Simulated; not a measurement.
A relaxation computed with an electronic-structure code, from input to last step.

```yaml
crystal:
  lattice:
    - [4.4048206384, 0.0, 0.0]
    - [0.1314811512, 3.850618288, 0.0]
    - [-1.8547809722, 1.0709344752, 4.5317357299]
  atoms:
    - { symbol: Al, position: [0.3378595541, 0.4923285244, 0.9039166525] }
    - { symbol: Al, position: [0.0206042405, 0.1102525283, 0.384921483] }
    - { symbol: Al, position: [0.8749416102, 0.3335214562, 0.8710727199] }
    - { symbol: Al, position: [0.6437213752, 0.9872268184, 0.293878313] }
    - { symbol: C, position: [0.6240859806, 0.8926818738, 0.7025369782] }
    - { symbol: C, position: [0.9016707666, 0.4294908979, 0.462868548] }
basis:
  ecutwfc: 420
kpoints:
  mp_grid: { grid: [4, 4, 4] }
hamiltonian:
  xc: pbe
scf:
  occupations: { method: gaussian, width: 0.1 }
  lower_state_search: "off"
output:
  forces: true
  stress: true
  eigenvalues: true
relax:
  adjacent_minimum: "off"
  f_tol: 0.04
  max_steps: 70
  cell: { stress_tol: 0.4 }
```

```bash
dft run input.yaml --threads 1 --pin off --max-ram 2560MiB --backend cpu --events-out ev --progress --plain --runs-dir out
```

All numbers below come from DFT PBE, scalar-relativistic, plane waves, PAW.

Of 16 frames 10 are shown, positions in Å and forces in eV/Å; the SCF threshold varies from step to step. Steps run on the plane waves of an earlier cell, with a Pulay correction in the pressure. The basis is chosen afresh for the last frame, the zero of the energies, and at times for earlier ones too; energy and pressure step there, also at an unchanged geometry. Here that happened at step 13 (-19 meV/atom, 1.2 GPa); the frames before carry an error of that size.

```xyz
6
Lattice="4.4048 0.0000 0.0000 0.1315 3.8506 0.0000 -1.8548 1.0709 4.5317" Properties=species:S:1:pos:R:3:forces:R:3 pbc="T T T" step=1 free_energy_over_end_meV_per_atom=2497.29 pressure_GPa=48.99
Al   -0.1236    2.8638    4.0963    4.4550    3.1008   -1.9365
Al   -0.6087    0.8368    1.7444   28.1060   -7.6708    3.7199
Al    2.2822    2.2171    3.9475   -4.8435   -2.1244   -3.0921
Al    2.4202    4.1162    1.3318  -19.3347   -8.5027   -3.4306
C     1.5633    4.1897    3.1837   -1.9048   -0.5181    0.8401
C     3.1696    2.1495    2.0976   -6.4780   15.7151    3.8992
6
Lattice="4.7192 -0.0802 -0.0833 0.0708 3.7014 0.1133 -2.0923 1.2002 4.6231" Properties=species:S:1:pos:R:3:forces:R:3 pbc="T T T" step=3 free_energy_over_end_meV_per_atom=478.43 pressure_GPa=9.95
Al   -0.2148    2.9704    4.0545    0.0355   -0.0274   -0.0229
Al   -0.3082    0.8629    1.8920    5.5991   -1.0063   -0.2387
Al    2.1643    2.0830    3.8136   -1.0567   -0.7752   -0.9955
Al    2.3917    3.9038    1.5594   -3.1161   -1.2944    0.2491
C     1.2667    4.0351    3.3053   -0.3371   -0.0538   -0.5294
C     3.4164    2.2287    2.1918   -1.1249    3.1572    1.5373
6
Lattice="4.9184 -0.1447 -0.1033 0.0203 3.5339 0.1571 -2.2125 1.2335 4.6937" Properties=species:S:1:pos:R:3:forces:R:3 pbc="T T T" step=4 free_energy_over_end_meV_per_atom=223.11 pressure_GPa=6.35
Al   -0.2966    2.8715    4.1035   -0.7598   -0.6210    0.7385
Al   -0.1664    0.8874    1.8848    0.8768    0.3597   -1.4004
Al    2.1300    1.9560    3.8047   -0.4580   -0.1624   -0.1769
Al    2.4382    3.7225    1.7069   -0.9677   -0.1619    0.0933
C     1.1446    3.8501    3.3199    1.5790   -0.2312   -0.2353
C     3.5455    2.1538    2.3259   -0.2704    0.8169    0.9807
6
Lattice="5.2986 -0.2634 -0.0033 -0.0721 3.2165 0.1513 -2.2985 1.1858 4.7596" Properties=species:S:1:pos:R:3:forces:R:3 pbc="T T T" step=6 free_energy_over_end_meV_per_atom=59.17 pressure_GPa=0.09
Al   -0.3658    2.5570    4.2348    0.0039   -0.0044    0.0478
Al   -0.0847    0.7644    1.8290   -0.2232    0.0378   -0.0565
Al    2.2421    1.7567    3.9258   -0.0067    0.0259    0.0352
Al    2.6138    3.4126    1.8564    0.1332    0.1944    0.1493
C     1.2190    3.3950    3.3136    0.0383    0.0485   -0.0952
C     3.8530    1.9488    2.5462    0.0545   -0.3022   -0.0807
6
Lattice="5.3515 -0.2318 -0.0680 -0.0429 3.1564 0.2010 -2.3797 1.2163 4.9001" Properties=species:S:1:pos:R:3:forces:R:3 pbc="T T T" step=8 free_energy_over_end_meV_per_atom=48.51 pressure_GPa=0.48
Al   -0.2617    2.2476    4.2257    0.2276   -0.1615   -0.0066
Al   -0.2012    0.6873    1.8408    0.1858   -0.0570   -0.1101
Al    2.2949    1.8731    4.0588    0.0544   -0.0133    0.1119
Al    2.6177    3.5831    2.0193   -0.2682   -0.1392   -0.3436
C     1.1748    3.5123    3.4492   -0.2697    0.0899    0.0735
C     3.8341    1.9543    2.5615    0.0701    0.2811    0.2748
6
Lattice="5.3530 -0.1693 -0.0993 0.0118 3.1254 0.2255 -2.3973 1.2108 4.9699" Properties=species:S:1:pos:R:3:forces:R:3 pbc="T T T" step=9 free_energy_over_end_meV_per_atom=33.43 pressure_GPa=0.25
Al   -0.1613    2.0997    4.2115    0.3474   -0.2454    0.1058
Al   -0.2559    0.6538    1.8449    0.1905   -0.0366   -0.0579
Al    2.3589    1.9481    4.1228    0.0887   -0.0025    0.1174
Al    2.6265    3.6616    2.0743   -0.4126   -0.2030   -0.5506
C     1.1769    3.5991    3.5305   -0.2769   -0.0316    0.1020
C     3.8325    1.9876    2.5971    0.0629    0.5190    0.2832
6
Lattice="5.3537 -0.1285 -0.1098 0.0474 3.1308 0.2413 -2.3985 1.2138 4.9677" Properties=species:S:1:pos:R:3:forces:R:3 pbc="T T T" step=11 free_energy_over_end_meV_per_atom=21.93 pressure_GPa=0.17
Al   -0.0807    2.0507    4.1904    0.0118   -0.0353   -0.0585
Al   -0.2919    0.6631    1.8548    0.0166   -0.0175    0.0355
Al    2.4180    1.9882    4.1257    0.0769   -0.0051   -0.0078
Al    2.6109    3.7152    2.0468   -0.0497   -0.0226    0.0049
C     1.1975    3.6355    3.5497   -0.0660   -0.0006    0.0777
C     3.8375    2.0638    2.6213    0.0105    0.0812   -0.0517
6
Lattice="5.3683 -0.1069 -0.1221 0.0668 3.1304 0.2409 -2.4121 1.2043 4.9644" Properties=species:S:1:pos:R:3:forces:R:3 pbc="T T T" step=13 free_energy_over_end_meV_per_atom=1.96 pressure_GPa=1.26
Al   -0.0629    2.0456    4.1760   -0.0060    0.0005   -0.0022
Al   -0.3089    0.6576    1.8559    0.0045   -0.0031    0.0034
Al    2.4441    1.9961    4.1160    0.0089   -0.0016   -0.0040
Al    2.6191    3.7296    2.0348   -0.0076    0.0016    0.0051
C     1.2132    3.6401    3.5483   -0.0106    0.0048   -0.0246
C     3.8501    2.0857    2.6027    0.0107   -0.0021    0.0224
6
Lattice="5.4411 -0.1055 -0.1948 0.0702 3.1205 0.2538 -2.5172 1.2187 5.0113" Properties=species:S:1:pos:R:3:forces:R:3 pbc="T T T" step=14 free_energy_over_end_meV_per_atom=0.60 pressure_GPa=0.27
Al   -0.0752    2.0463    4.1881   -0.0455    0.0027   -0.0291
Al   -0.3880    0.6701    1.8718    0.0445   -0.0024    0.0294
Al    2.4406    1.9969    4.0975    0.0483    0.0038   -0.0313
Al    2.6075    3.7344    2.0213   -0.0480   -0.0030    0.0319
C     1.1935    3.6421    3.5334    0.0013    0.0002    0.0328
C     3.8545    2.0894    2.5855   -0.0007   -0.0013   -0.0337
6
Lattice="5.4203 -0.1049 -0.1906 0.0701 3.1315 0.2548 -2.5040 1.2226 5.0208" Properties=species:S:1:pos:R:3:forces:R:3 pbc="T T T" step=16 free_energy_over_end_meV_per_atom=0.00 pressure_GPa=-0.07
Al   -0.0787    2.0536    4.1976   -0.0010    0.0023   -0.0233
Al   -0.3783    0.6722    1.8760    0.0000   -0.0014    0.0238
Al    2.4399    2.0048    4.1088    0.0002    0.0023   -0.0231
Al    2.5934    3.7477    2.0291    0.0003   -0.0022    0.0234
C     1.1915    3.6549    3.5523   -0.0004   -0.0011   -0.0088
C     3.8418    2.0977    2.5858    0.0008    0.0001    0.0080
```

The start is a random arrangement. At the end the space group is Immm (tolerance 0.05 Å).

The run took 3.8 min on 1 thread of Intel(R) Xeon(R) Processor @ 2.50GHz (Skylake/Cascade Lake) (shared host), peak memory 0.39 GiB.

The k mesh is coarse.